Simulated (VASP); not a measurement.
# EuO (Fm-3m) in VASP: a series of runs, part 2 of 2

VASP 6.6.1.

## 3. Relaxation of cell and atoms, PBE+U, collinear spin, ferromagnetic start

This run uses another cell than the first one, of 16.97 Å³/atom.

INCAR

```
SYSTEM = EuO
PREC = Accurate
ENCUT = 600
EDIFF = 1E-7
ISMEAR = -1
SIGMA = 0.05
LREAL = .False.
LASPH = .True.
NELM = 150
ALGO = Normal
ISIF = 3
LWAVE = .False.
LCHARG = .False.
ISPIN = 2
MAGMOM = 7 0
LORBIT = 11
LMAXMIX = 6
LDAU = .True.
LDAUTYPE = 2
LDAUL = 3 -1
LDAUU = 6.9 0
LDAUJ = 0 0
LDAUPRINT = 1
GGA = PE
IBRION = 2
NSW = 60
EDIFFG = -0.01
```

KPOINTS

```
regular mesh
0
Gamma
  9 9 9
  0 0 0
```

POSCAR

```
EuO
1.0
    0.0000000000      2.5700000000      2.5700000000
    2.5700000000      0.0000000000      2.5700000000
    2.5700000000      2.5700000000      0.0000000000
Eu O
1 1
Direct
    0.0000000000      0.0000000000      0.0000000000
    0.5000000000      0.5000000000      0.5000000000
```

Potentials or basis: VASP PAW PBE potentials, release 64 (Eu, O).

Command:

```sh
$ cat potpaw_PBE.64/Eu/POTCAR potpaw_PBE.64/O/POTCAR > POTCAR
$ mpirun -np 1 vasp_std > vasp.out
```

OUTCAR:

```text
SYSTEM = EuO
   PREC = Accurate
   ENCUT = 600
   EDIFF = 1E-7
   ISMEAR = -1
   LREAL = .False.
   LASPH = .True.
   NELM = 150
   ISIF = 3
   ISPIN = 2
   LORBIT = 11
   GGA = PE
   IBRION = 2
   NSW = 60
   EDIFFG = -0.01

 ion  position               nearest neighbor table
   1  0.000  0.000  0.000-   2 2.57   2 2.57   2 2.57   2 2.57   2 2.57   2 2.57
   2  0.500  0.500  0.500-   1 2.57   1 2.57   1 2.57   1 2.57   1 2.57   1 2.57

  LATTYP: Found a face centered cubic cell.
 ALAT       =     5.1400000000

  Lattice vectors:

 A1 = (   0.0000000000,   2.5700000000,   2.5700000000)
 A2 = (   2.5700000000,   0.0000000000,   2.5700000000)
 A3 = (   2.5700000000,   2.5700000000,   0.0000000000)

Analysis of symmetry for initial positions (statically):
[... 308 lines left out ...]
  ---------------------------------------------------
  ext. energy  EPLUGINS =         0.00000000
  ---------------------------------------------------
  free energy    TOTEN  =       -21.04948657 eV

  energy without entropy =      -21.04938626  energy(sigma->0) =      -21.04943642

 E-fermi :   3.4888     XC(G=0): -10.6328

 val. band max:        3.2606068593   @ k =   0.0000   0.0000   0.0000
 cond. band min:       3.6850455086   @ k =   0.4444   0.4444   0.0000
 fundamental gap:      0.4244386494
 Fermi energy:         3.4887577471

 spin component 1

 k-point     1 :       0.0000    0.0000    0.0000
  band No.  band energies     occupation
      1     -36.0830      1.00000
      2     -14.6940      1.00000
      3     -14.6940      1.00000
      4     -14.6940      1.00000
      5     -14.0177      1.00000
      6       0.5273      1.00000
[... 1080 lines left out ...]
  FREE ENERGIE OF THE ION-ELECTRON SYSTEM (eV)
  ---------------------------------------------------
  free  energy   TOTEN  =       -21.0494865743 eV

  energy  without entropy=      -21.0493862565  energy(sigma->0) =      -21.04943642

 reached required accuracy - stopping structural energy minimisation

 total charge

# of ion       s       p       d       f       tot
--------------------------------------------------
    1        2.032   5.804   0.284   6.838  14.958
    2        1.551   3.402   0.000   0.000   4.953
--------------------------------------------------
tot          3.583   9.206   0.284   6.838  19.911

 magnetization (x)

# of ion       s       p       d       f       tot
--------------------------------------------------
    1       -0.015  -0.114   0.061   6.808   6.739
    2       -0.004  -0.086   0.000   0.000  -0.090
--------------------------------------------------
tot         -0.019  -0.200   0.061   6.808   6.649
```

OSZICAR:

```text
N       E                     dE             d eps       ncg     rms          rms(c)
DAV:   1     0.166693320439E+03    0.16669E+03   -0.10082E+04  3407   0.633E+03
DAV:   2     0.108776977248E+02   -0.15582E+03   -0.13555E+03  3372   0.410E+02
[... 37 lines left out ...]
DAV:   5    -0.210494206941E+02   -0.82810E-04   -0.43352E-04  4548   0.191E-01    0.159E+00
DAV:   6    -0.210495274625E+02   -0.10677E-03   -0.15211E-03  4721   0.584E-01    0.296E-01
DAV:   7    -0.210495053044E+02    0.22158E-04   -0.67710E-05  4556   0.126E-01    0.121E-01
DAV:   8    -0.210494876702E+02    0.17634E-04   -0.31382E-05  4768   0.370E-02    0.534E-02
DAV:   9    -0.210494865817E+02    0.10885E-05   -0.85320E-06  4812   0.203E-02    0.100E-02
DAV:  10    -0.210494865743E+02    0.74069E-08   -0.28894E-07  3630   0.574E-03
   3 F= -.21049487E+02 E0= -.21049436E+02  d E =-.492628E-02  mag=     7.0000
```

Run time: 2.4 min. Hardware: 1 thread of Intel Xeon Platinum 8488C (Sapphire Rapids), shared host; peak memory 0.23 GiB.

Results:

- Free energy: -21.0495 eV
- Relaxed volume: 17.37 Å³/atom
- Relaxed cell: a = 3.662 Å, b = 3.662 Å, c = 3.662 Å, α = 60.00°, β = 60.00°, γ = 60.00°
- Space group after relaxing (to 0.1 Å): Fm-3m (No. 225)
- Energy gained by relaxing: 2.5 meV/atom
- Ionic steps: 3
- Pressure after relaxing: -0.1 GPa
- Band gap on the k mesh: 0.42 eV (least direct gap 0.60 eV)
- Net moment: 7.00 μB per cell
- Site moments: Eu +6.74; O -0.09 μB
- Valence electrons inside the program's atomic spheres: Eu 14.96; O 4.95

Step by step:
```csv
step,energy change (eV),largest force (eV/Å),pressure (GPa),volume (Å³)
1,0.0000,0.0000,2.04,33.95
2,-0.0043,0.0000,-0.67,35.02
3,-0.0049,0.0000,-0.07,34.74
```

Final structure:
```cif
data_structure
_symmetry_space_group_name_H-M 'P 1'
_symmetry_Int_Tables_number 1
_cell_length_a 3.6625
_cell_length_b 3.6625
_cell_length_c 3.6625
_cell_angle_alpha 60.000
_cell_angle_beta 60.000
_cell_angle_gamma 60.000
_cell_volume 34.74
loop_
_atom_site_label
_atom_site_type_symbol
_atom_site_fract_x
_atom_site_fract_y
_atom_site_fract_z
_atom_site_occupancy
Eu1 Eu 0.00000 0.00000 0.00000 1
O1 O 0.50000 0.50000 0.50000 1
```

Levels at points of the mesh, in eV from the valence-band top:
Spin up:
```csv
k point,band 11,band 12,band 13,band 14,band 15,band 16,band 17,band 18,band 19
"(0.00, 0.00, 0.00)",-0.53,-0.53,0.00,0.00,0.00,1.11,3.24,3.24,3.24
```
Spin down:
```
           k point  band 4  band 5  band 6  band 7  band 8  band 9  band 10  band 11  band 12  band 13
(0.00, 0.00, 0.00)  -15.63  -15.63   -2.28   -2.28   -2.28    1.85     4.18     4.18     4.18     6.51
```

Eigenvalues of the final occupation matrices:
```tsv
site	spin	trace	eigenvalues
site 1 f	1	6.83	0.97 0.98 0.98 0.98 0.98 0.98 0.98
site 1 f	2	0.02	0.00 0.00 0.00 0.00 0.00 0.00 0.00
```

Caveat: spin-orbit coupling is left out, which moves the levels of the heavy elements; an odd mesh through Γ misses points on the zone boundary, where band edges can lie; a cell with one magnetic atom can't hold antiferromagnetic order, which such compounds often take.

## 4. Single point, PBEsol+U, collinear spin, ferrimagnetic start

INCAR

```
  ALGO = Normal
  EDIFF = 1E-7
  ENCUT = 520
  GGA = PS
  ISIF = 2
  ISMEAR = -1
  ISPIN = 2
  LASPH = True
  LCHARG = False
  LDAU = True
  LDAUJ = 0 0
  LDAUL = 3 -1
  LDAUPRINT = 1
  LDAUTYPE = 2
  LDAUU = 7.8 0
  LMAXMIX = 6
  LORBIT = 11
  LREAL = False
  LWAVE = False
  MAGMOM = 7 7 -7 0 0 0
  NBANDS = 48
  NELM = 150
  PREC = Accurate
  SIGMA = 0.04
```

KPOINTS

```
k-points
0
Gamma
  7 7 7
```

POSCAR

```
EuO
1.0
    0.0000000000      2.5925599970      2.5925599970
    0.0000000000      2.5925599970     -2.5925599970
   -7.7776799911     -2.5925599970      0.0000000000
Eu O
3 3
Direct
    0.0000000000      0.0000000000      0.0000000000
    0.3333333330      0.3333333330      0.6666666670
    0.6666666670      0.6666666670      0.3333333330
    0.8333333330      0.8333333330      0.6666666670
    0.1666666670      0.1666666670      0.3333333330
    0.5000000000      0.5000000000      0.0000000000
```

Command:

```sh
$ cat potpaw_PBE.64/Eu/POTCAR potpaw_PBE.64/O/POTCAR > POTCAR
$ mpirun -np 1 vasp_std > vasp.out
```

Run time: 12 min. Hardware: 1 thread of Intel Xeon Platinum 8488C (Sapphire Rapids), shared host; peak memory 0.47 GiB.

Results (log left out):

| Item | Value |
| --- | --- |
| Free energy | -64.6309 eV |
| Pressure | -4.2 GPa |
| Band gap on the k mesh | 0.77 eV |
| Net moment | 7.00 μB per cell |
| Site moments | Eu +6.75, -6.74 (each value once); O -0.06, +0.03 (each value once) μB |
| Valence electrons inside the program's atomic spheres | Eu 14.93; O 4.93 |

Stress tensor (GPa, compression positive):
```
-4.10  0.00  0.00
 0.00 -4.25  0.00
 0.00  0.00 -4.25
```

Levels at points of the mesh, in eV from the valence-band top:
Spin up:
```
           k point  band 34  band 35  band 36  band 37  band 38  band 39  band 40  band 41  band 42  band 43
(0.00, 0.00, 0.00)    -0.11    -0.11    -0.11     0.00     0.00     1.11     1.48     1.59     3.74     3.74
```
Spin down:
```tsv
k point	band 29	band 30	band 31	band 32	band 33	band 34
(0.00, 0.00, 0.00)	-0.31	-0.05	-0.05	1.30	1.72	1.89
```

Eigenvalues of the final occupation matrices:
```
    site  spin  trace                         eigenvalues
site 1 f     1   6.84  0.97 0.98 0.98 0.98 0.98 0.98 0.98
site 1 f     2   0.02  0.00 0.00 0.00 0.00 0.00 0.00 0.00
site 2 f     1   6.84  0.97 0.98 0.98 0.98 0.98 0.98 0.98
site 2 f     2   0.02  0.00 0.00 0.00 0.00 0.00 0.00 0.00
site 3 f     1   0.02  0.00 0.00 0.00 0.00 0.00 0.00 0.00
site 3 f     2   6.84  0.97 0.98 0.98 0.98 0.98 0.98 0.98
```

Caveat: the cell stands under tension; the PAW data sets were made with another functional, which shifts forces and pressure a little; spin-orbit coupling is left out, which moves the levels of the heavy elements; an odd mesh through Γ misses points on the zone boundary, where band edges can lie.

## 5. The runs side by side

```csv
task,level,spin,U,cell,k mesh,cutoff (eV),smearing,gap on the mesh (eV),pressure (GPa),moment (μB)
single point,PBE+U,"collinear, ferromagnetic start",Eu f U = 6.9 eV,"a = 3.666 Å, angles 60.0°, 2 atoms, atomic positions A",9 × 9 × 9,520,fermi-dirac 0.05 eV,0.44,-0.2,7.00
relaxation of cell and atoms,PBE+U,"collinear, ferromagnetic start",Eu f U = 6.9 eV,"relaxed from a = 3.635 Å, angles 60.0°, 2 atoms, atomic positions A",9 × 9 × 9,600,fermi-dirac 0.05 eV,0.42,-0.1,7.00
single point,PBEsol+U,"collinear, ferrimagnetic start",Eu f U = 7.8 eV,"a = 3.666, b = 3.666, c = 8.198 Å, angles 102.9, 102.9, 90.0°, 6 atoms, atomic positions B",7 × 7 × 7,520,fermi-dirac 0.04 eV,0.77,-4.2,7.00
```

Alike in all rows: potentials or basis VASP PAW PBE potentials, release 64 (Eu, O).

Caveats: spin-orbit coupling is left out, which moves the levels of the heavy elements; an odd mesh through Γ misses points on the zone boundary, where band edges can lie; a cell with one magnetic atom can't hold antiferromagnetic order, which such compounds often take (at least some runs); the cell stands under tension (at least some runs); the PAW data sets were made with another functional, which shifts forces and pressure a little (at least some runs).

Total energies depend on the potentials used, so only differences within one code and one set of settings carry meaning.
